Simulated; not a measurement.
**PbSe2 (fluorite structure)**

Level of theory: DFT, PBE, scalar-relativistic, no spin polarisation; plane waves to 420 eV with PAW datasets, 6×6×6 k-mesh, Gaussian smearing of 0.05 eV; PAW files: the program's generated set soft_2.

```
CELL_PARAMETERS angstrom
0.00000 7.12592 7.12592
3.56296 0.00000 3.56296
3.56296 3.56296 0.00000
ATOMIC_POSITIONS crystal
Pb 0.00000 0.00000 0.00000
Se 0.12500 0.25000 0.25000
Se 0.37500 0.75000 0.75000
Pb 0.50000 0.00000 0.00000
Se 0.62500 0.25000 0.25000
Se 0.87500 0.75000 0.75000
```

This is a trial structure made by placing the elements on a prototype's sites, so it needn't be the stable form.

The cell above (space group Fm-3m at a tolerance of 0.05 Å) comes from a relaxation within its symmetry on a finer mesh. All atoms were then moved at random (spread 0.05 Å) and the cell was relaxed without symmetry.

**Question.** What does it relax into?

**Answer.** It doesn't stay. The energy falls by 393.4 meV/atom and the symmetry goes from Fm-3m to C2/c (No. 15, tolerance 0.05 Å), with a volume change of 0.7 %. The gap goes from zero (metallic) to 0.61 eV.

The relaxed cell:

```cif
data_structure
_symmetry_space_group_name_H-M 'P 1'
_symmetry_Int_Tables_number 1
_cell_length_a 9.1019
_cell_length_b 5.4511
_cell_length_c 5.4509
_cell_angle_alpha 52.159
_cell_angle_beta 62.065
_cell_angle_gamma 62.063
_cell_volume 182.23
loop_
_atom_site_label
_atom_site_type_symbol
_atom_site_fract_x
_atom_site_fract_y
_atom_site_fract_z
_atom_site_occupancy
Pb1 Pb 0.00114 0.14549 0.85267 1
Se1 Se 0.13984 0.35443 0.13605 1
Se2 Se 0.36225 0.63495 0.87137 1
Pb2 Pb 0.50114 0.84343 0.15464 1
Se3 Se 0.63983 0.12684 0.36363 1
Se4 Se 0.86228 0.86221 0.64409 1
```

Conventional cell at that tolerance: a = 9.79 Å, b = 4.79 Å, c = 9.10 Å, α = 90.00°, β = 121.44°, γ = 90.00°.

Scalar-relativistic only: spin–orbit splittings of the heavy atoms' levels are missing. The k-mesh is coarse, so small energy differences aren't converged.

Wall time of the runs with 6 atoms in the input, where recorded: PBE single point, 8.2 s; PBE cell relaxation, 18 min. They ran on 2 threads of Arm Neoverse V2. Launch command: `dft run input.yaml --threads 2 --pin off --max-ram 2662MiB --backend cpu --events-out ev --progress --plain --runs-dir out`. The times give a sense of scale, and aren't a controlled comparison. The hosts were shared, so the times are rough. The program was a development build.
